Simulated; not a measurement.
# Calculated electric field gradients for LiNbO2

The cell is a measured structure from the Crystallography Open Database (COD), its atoms then relaxed with PBE in this cell.

```yaml
crystal:
  lattice:
    - [2.92100, 0.00000, 0.00000]
    - [-1.46050, 2.52966, 0.00000]
    - [0.00000, 0.00000, 10.45900]
  atoms:
    - { symbol: Li, position: [0.00000, 0.00000, 0.00000] }
    - { symbol: Li, position: [0.00000, 0.00000, 0.50000] }
    - { symbol: Nb, position: [0.33333, 0.66667, 0.75000] }
    - { symbol: Nb, position: [0.66667, 0.33333, 0.25000] }
    - { symbol: O, position: [0.33333, 0.66667, 0.12329] }
    - { symbol: O, position: [0.66667, 0.33333, 0.62329] }
    - { symbol: O, position: [0.33333, 0.66667, 0.37671] }
    - { symbol: O, position: [0.66667, 0.33333, 0.87671] }
```

Atoms are numbered from 1 in the order listed; like atoms form one site, named after its first atom.

Computed with an electronic-structure code: DFT, r2SCAN, plane waves and PAW, scalar-relativistic, collinear spin, 500 eV cutoff, Γ-centred 12×12×3 k-points, Fermi–Dirac smearing 0.02 eV. Start moments as typed (μB): 2 on each Nb, none on the rest.

V_zz is the principal component of the electric field gradient with the largest magnitude, η = (V_xx − V_yy)/V_zz and C_Q = eQV_zz/h.

⁷Li: I = 3/2, Q = -40.10 mb; 93Nb: I = 9/2, Q = -320.0 mb; ¹⁷O: I = 5/2, Q = -25.58 mb. Nuclear quadrupole moments: year-2017 set (Pyykkö).

```csv
site,atoms (order as listed),first shell,"V_xx, V_yy, V_zz (10²¹ V/m²)",η,C_Q (MHz)
Li,"1, 2",6 O at 2.12 Å,"-0.019, -0.019, 0.038",0.00,-0.037
Nb,"3, 4",6 O at 2.14 Å,"-1.71, -1.71, 3.42",0.00,-26.4
O,"5, 6, 7, 8","3 Li at 2.12 Å, 3 Nb at 2.14 Å","0.93, 0.93, -1.86",0.00,1.15
```

An axis of threefold or higher order runs through Li, Nb and O, so V_zz lies along it and η is zero.

The program didn't check the stability of this electronic state in full, so a lower one may lie near. Without spin–orbit coupling (the program notes it for Nb) the gradients can shift by some per cent, and by up to a factor of two, as the program warns. The start moments die out, and the run ends without spin.

Hardware: 1 thread of Intel Xeon Platinum 8488C (Sapphire Rapids) (x86_64; 16 cores open to the job, memory cap 3.0 GiB, no GPU), a shared host with a load of 0.3 a core. Wall time 34 s, CPU time 34 s, peak memory 0.79 GiB.
